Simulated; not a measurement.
System: LaN (rock salt type), 2 atoms in the cell.

```xyz
2
Lattice="0.0000 2.6600 2.6600 2.6600 0.0000 2.6600 2.6600 2.6600 0.0000" Properties=species:S:1:pos:R:3 pbc="T T T"
La    0.0000    0.0000    0.0000
N     2.6600    2.6600    2.6600
```

Code and potentials: all-electron LAPW, inner shells by Dirac's equation. Settings: k-mesh 6×6×6 Γ-centred; Fermi–Dirac smearing of 0.02 eV; no spin polarisation; no spin–orbit coupling.

Plain PBE gives:

| Quantity | Value |
| --- | --- |
| Pressure | -0.73 GPa |
| Gap on the mesh | no clear gap |

Q: What changes under r²SCAN?

A: The pressure drops by 0.20 GPa to -0.93 GPa; gap on the mesh: 0.24 eV.

A gap read on the mesh is an upper bound of this method's gap, since the mesh can miss a band edge. The k-mesh is modest, so these values aren't fully converged in k. Spin–orbit coupling is left out; with heavy elements it can shift the gap and split levels by tenths of an eV. The real crystal is a semiconductor; semilocal functionals such as PBE can close its gap, a known failure.
